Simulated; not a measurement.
**Is this CaS structure a true minimum?**

The cell was found from a structure generator's guess, not taken from experiment.

All numbers below come from DFT PBE, scalar-relativistic, plane waves, PAW. Cutoff 420 eV; k points 6×6×4 on the computed 4-atom cell (Γ-centred); Gaussian smearing, width 0.02 eV; no spin polarisation.

The cell below (4 atoms, space group P6_3/mmc (No. 194)) is relaxed within its symmetry.

```cif
data_structure
_symmetry_space_group_name_H-M 'P 1'
_symmetry_Int_Tables_number 1
_cell_length_a 3.9704
_cell_length_b 3.9704
_cell_length_c 6.9218
_cell_angle_alpha 90.000
_cell_angle_beta 90.000
_cell_angle_gamma 120.000
_cell_volume 94.50
loop_
_atom_site_label
_atom_site_type_symbol
_atom_site_fract_x
_atom_site_fract_y
_atom_site_fract_z
_atom_site_occupancy
Ca1 Ca 0.00000 0.00000 0.50000 1
Ca2 Ca 0.00000 0.00000 0.00000 1
S1 S 0.66667 0.33333 0.25000 1
S2 S 0.33333 0.66667 0.75000 1
```

For the test a repeat of it with 8 atoms (edges 3.97, 6.88, 6.92 Å) was strained at random (σ = 1.5 % a component), the atoms were moved at random (σ = 0.15 Å), and all was relaxed again on a coarse 4×2×2 mesh (in the run’s order of axes) with 0.10 eV smearing, with no symmetry imposed.

Question: Is the structure stable against such a distortion?

Answer: It returns, within 1 meV/atom of the unmoved cell on that mesh and with the same symmetry when read at 0.1 Å. No instability shows in this cell; modes of other wave vectors, which need another repeat, aren't tested.

Wall time of the runs, where recorded: PBE single point (8 atoms), 6 s; PBE cell relaxation (2 runs, 4 to 8 atoms), 11 to 38 s each. They ran on one thread of Intel Xeon Platinum 8259CL (Skylake/Cascade Lake). Launch command: `dft run input.yaml --threads 1 --pin off --max-ram 2048MiB --backend cpu --events-out ev --progress --plain --runs-dir out`. This isn't a like-for-like benchmark. The hosts were shared, so the times are rough. The program was a development build.
